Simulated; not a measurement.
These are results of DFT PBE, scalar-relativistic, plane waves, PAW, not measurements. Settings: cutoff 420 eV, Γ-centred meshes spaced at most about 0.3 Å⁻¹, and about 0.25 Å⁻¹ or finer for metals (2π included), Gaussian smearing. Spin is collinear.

These are static total energies at zero pressure.

Compare these two cells of MnB4W, each relaxed at this level.

1. (parallel moments up to 2.0 μB)

```xyz
6
Lattice="3.0091 0.0000 0.0000 -1.5046 2.6060 0.0000 0.0000 0.0000 6.3093" Properties=species:S:1:pos:R:3 pbc="T T T"
Mn    0.0000    0.0000    0.0000
B     1.5046    0.8687    4.8201
B     1.5046    0.8687    1.4892
B     0.0000    1.7373    4.8201
B     0.0000    1.7373    1.4892
W     0.0000    0.0000    3.1546
```

2. (opposed moments near 1.3 μB on the magnetic atoms; signs in the order of the file + − 0 0 0 0 0 0 0 0 0 0)

```xyz
12
Lattice="2.9881 0.0000 0.0000 -1.4940 2.5878 0.0000 0.0000 0.0000 13.2180" Properties=species:S:1:pos:R:3 pbc="T T T"
Mn    0.0000    0.0000   11.8825
Mn    0.0000    0.0000    1.3355
B     0.0000    1.7252    2.7726
B     0.0000    0.0000    3.4082
B     1.4940    0.8626    6.6090
B     0.0000    0.0000    6.6090
B     0.0000    1.7252   10.4454
B     0.0000    0.0000    9.8098
B     1.4940    0.8626    0.0000
B     0.0000    1.7252    0.0000
W     0.0000    1.7252    4.9786
W     0.0000    1.7252    8.2395
```

Question: Which would you expect to be lower, and how large is the difference?

Answer: Cell 2 is lower, by 117 meV/atom. Cell 1 has space group P6/mmm (No. 191), 8.2 Å³/atom and no gap on its mesh; cell 2 has space group P-6m2 (No. 187), 8.5 Å³/atom and no gap. Counting B atoms around Mn and W (those within 1.25 times the shortest such distance or 1.15 times the sum of covalent radii), cell 1 has Mn 12, W 12 and cell 2 has Mn 10, W 10. Cell 1 and cell 2 both hold B–B nets. Their magnetic states differ too, which can make part of the margin. The lower one is the more open, so pressure narrows the difference. In cell 1, Mn is surrounded by 12 B at 2.29 Å, 6 Mn at 3.01 Å and 2 W at 3.15 Å; B is surrounded by 3 B at 1.74 Å, 3 Mn at 2.29 Å and 3 W at 2.41 Å; W is surrounded by 12 B at 2.41 Å, 6 W at 3.01 Å and 2 Mn at 3.15 Å. In cell 2, around Mn lie 10 B at 2.07–2.25 Å; B on a site of symmetry 3m is surrounded by 3 B at 1.84 Å, 1 W at 2.21 Å and 3 Mn at 2.25 Å; W has 10 B at 2.21–2.37 Å; 5 more sites not described. Both come from invented guesses.

Spin–orbit coupling, which can matter for W, is left out. Another magnetic order may lie lower. Cells relaxed within their symmetry can be saddle points.
